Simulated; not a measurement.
**A plane-wave run on AgHSe2**

input.yaml

```yaml
crystal:
  lattice:
    - [3.582989, 0.0, 0.0]
    - [-1.791494, 3.10296, 0.0]
    - [-1.791494, 1.03432, 6.866341]
  atoms:
    - { symbol: Se, position: [0.14, 0.86, 0.42] }
    - { symbol: H, position: [0.73, 0.27, 0.19] }
    - { symbol: Ag, position: [0.27, 0.73, 0.81] }
    - { symbol: Se, position: [0.0, 0.0, 0.0] }
  symmetry: { tolerance: 0.0003 }
kpoints:
  mp_grid: { grid: [10, 10, 10], shift: [0, 0, 0] }
  band_path:
    path:
      - [0.0, 0.0, 0.0]
      - [0.0, 0.0, -0.5]
      - [-0.31820581, -0.31820581, -0.5]
      - [-0.31820581, -0.36358838, -0.18179419]
      - [-0.5, 0.0, 0.0]
      - [0.0, 0.0, 0.0]
      - [-0.34089709, -0.34089709, 0.0]
      - [-0.31820581, -0.34089709, -0.34089709]
      - [0.0, -0.5, -0.5]
      - [0.0, 0.0, 0.0]
    npoints: 6
magnetization:
  spin_polarized: false
scf:
  occupations: { method: fermi_dirac, width: 0.1228 }
  lower_state_search: "off"
  max_iter: 200
hamiltonian:
  pseudopotentials: { kind: paw }
  xc: r2scan
basis:
  ecutwfc: 500
  fft_grid_basis: typed
output:
  forces: true
  stress: true
  eigenvalues: true
  bader: true
  populations: true
  elf: true
  write_potential: true
  volumetric_format: npy
  dos:
    e_range: [-12, 8]
    de: 0.05
    projected: { site_lists: { Ag: [Ag], H: [H], Se: [Se] } }
checkpoint:
  read: saved_state
```

The saved state is an earlier solution for the same cell, perhaps on another mesh. 

Excerpt of what it printed:

```
Pseudopotentials: kind: paw
Pseudopotential: Se, paw, valence charge 16, recommended cutoff 500 eV (meta_gga), Se.paw
Pseudopotential: H, paw, valence charge 1, recommended cutoff 500 eV (meta_gga), H.paw
Pseudopotential: Ag, paw, valence charge 19, recommended cutoff 500 eV (meta_gga), Ag.paw
Functional definition: r2SCAN
  exchange = r2scan_x(k0 = k0, k1 = k1, a1 = a1)
  correlation = r2scan_c
Crystal: 4 atoms, lattice volume = 76.339 Å³
Basis set: ecut = 500 eV, 1945 PW (Γ), exchange–correlation on 108×108×216 points (64 copies of the dense FFT grid, shifted against one another)
Bands: 32, of which v1, the nominal top of the filled ones, is band 26 counted from 1 (25 counted from 0)
Symmetry: 6 space group operations
Space group: R3m (ITA 160), of the structure as read, at distance tolerance 1.3e-3 Å
k-points: 116 of 1000 (time reversal used)
Initial density: read from a saved state, or passed on in memory by an earlier SCF of this step, an earlier step, the calling program or the single point that the run made first
Functional: x = r2scan, c = r2scan; τ floored in thin density (d = 2e-4 eV/Å³)
SCF iter   1: F=-18572.7211 eV  Δρ=6.84e-4  dr2=1.20e-3  dr2_τ=2.96e-4
SCF iter   2: F=-18572.7221 eV  Δρ=2.91e-4  dr2=6.24e-5  dr2_τ=6.98e-6
SCF iter   3: F=-18572.7221 eV  Δρ=1.11e-4  dr2=2.12e-5  dr2_τ=7.15e-7
SCF iter   4: F=-18572.7221 eV  Δρ=4.33e-5  dr2=4.02e-6  dr2_τ=3.83e-8
SCF iter   5: F=-18572.7221 eV  Δρ=1.09e-5  dr2=2.20e-7  dr2_τ=2.19e-9
SCF iter   6: F=-18572.7221 eV  Δρ=3.57e-6  dr2=1.45e-8  dr2_τ=5.03e-10
Free energy (F): -18572.7221 eV
Harris-Foulkes:  -18572.7221 eV  (|F-HF|=9.56e-9)
Internal energy: -18572.5728 eV  (E = F + TS)
E sigma→0 (E₀):  -18572.6474 eV
Entropy (-TS):   -0.1494 eV (-37.340 meV/atom)
Fermi energy:    8.4809 eV
--- Per-component energies (eV) ---
  E_band       = -1200.0987
  E_kinetic    = 772.4425
  E_local      = -8375.2298  (includes V_loc(G=0)·N_el)
  E_nonlocal   = -1105.9607
  E_hartree    = 3988.5111
  E_xc         = -380.1725
  E_vxc        = -482.5839  (∫ρ·V_xc dr)
  E_paw        = -7773.7240  (= ΣΔE_a)
  E_vpaw       = -16.0172  (= ΣTr[D̂ρ^β])
  E_aug_tail   = -0.0006  (compensation charges beyond the density's cutoff)
  E_vtau       = 30.2246  (kinetic-family band-sum trace: ∫τ·v_τ [+ j·A + Jᵃ·Aᵃ] dr)
  E_ewald      = -5694.3998
  E_core_change = -4.0389  (= ΣΔE_core)
  E_smearing   = -0.1494  (= −TS)
--- Forces (eV/Å), atoms counted from 1 ---
  atom   1  Se     0.0000     0.0000     0.4955
  atom   2  H      0.0000     0.0000    -0.0716
  atom   3  Ag     0.0000     0.0000    -2.2655
  atom   4  Se     0.0000     0.0000     1.8417
--- Stress (GPa, compression-positive) ---
        3.2844       0.0000       0.0000
        0.0000       3.2844       0.0000
        0.0000       0.0000       0.1100
  P = ⅓ Tr σ = 2.2262 GPa (22.262 kbar)
--- Bader charges: 4 sites ---
  site symbol  charge [e]  shift [e]
     0     Se     -0.1769     0.0004
     1      H      0.0686     0.0000
     2     Ag      0.2888     0.0044
     3     Se     -0.1805     0.0041
```

Absolute energies hang on the potentials; compare differences alone.

Origin: a known structure type with other elements, at an estimated volume, so it need not be a known compound. Caveats: many states at the Fermi level without spin polarisation, so a magnetic state may lie lower; atoms or cell far from equilibrium.

Cost: the run behind this (4 atoms in its input) took 2.7 min on one thread (processor not recorded). The program was a development build.
